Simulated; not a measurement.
## What a trial cell of Be3AgPb2 relaxes into

The calculation used an electronic-structure code, DFT PBE, scalar-relativistic, plane waves, PAW. Cutoff 420 eV, Γ-centred k mesh, Gaussian smearing, no spin polarisation in the final step.

The start puts Be3AgPb2 on the sites of a reported LaAl3Pd2 cell (P6/mmm, No. 191), with Ag in place of La, Pb in place of Pd, Be in place of Al, at a guessed volume.

```
CELL_PARAMETERS angstrom
5.39021 0.00000 0.00000
-2.69510 4.66806 0.00000
0.00000 0.00000 4.13617
ATOMIC_POSITIONS crystal
Be 0.50000 0.00000 0.50000
Be 0.50000 0.50000 0.50000
Be 0.00000 0.50000 0.50000
Ag 0.00000 0.00000 0.00000
Pb 0.33333 0.66667 0.00000
Pb 0.66667 0.33333 0.00000
```

Cell and atoms relax at zero pressure; the relaxation can't lower the symmetry of the start. After a coarse first stage the cell is made exact in the group found at 0.06 Å.

The zero of energy is the elements' standard structures at the same level; no fitted shifts are applied.

Q: Which crystal results?

A: It keeps P6/mmm (No. 191). Conventional cell: a = 5.372 Å, c = 4.823 Å. Be is coordinated by 4 Be at 2.69 Å and 4 Pb at 2.87 Å; Ag has 6 Pb at 3.10 Å (next Be at 3.61 Å); Pb has 6 Be at 2.87 Å, 3 Ag at 3.10 Å and 3 Pb at 3.10 Å.

```xyz
6
Lattice="5.3718 0.0000 0.0000 -2.6859 4.6521 0.0000 0.0000 0.0000 4.8233" Properties=species:S:1:pos:R:3 pbc="T T T"
Be    2.6859    0.0000    2.4117
Be    1.3429    2.3261    2.4117
Be   -1.3429    2.3261    2.4117
Ag    0.0000    0.0000    0.0000
Pb    0.0000    3.1014    0.0000
Pb    2.6859    1.5507    0.0000
```

Q: What are its volume, energy, density and gap?

A: The volume per atom is 20.09 Å³, the density is 7.57 g/cm³ and the energy over the elements is 0.91 eV/atom. The gap on the 12×12×8 mesh is 0 eV (a metal).

The final run used a 12×12×8 mesh on its 6-atom cell and 0.10 eV smearing. The k mesh leaves about 4 meV/atom of noise in metals. Spin–orbit coupling is left out. Symmetry constrained the relaxation, so the result can be a saddle point.

Cost: 3 runs of about 2.9 core-minutes in all, on Arm Neoverse V1 (shared hosts).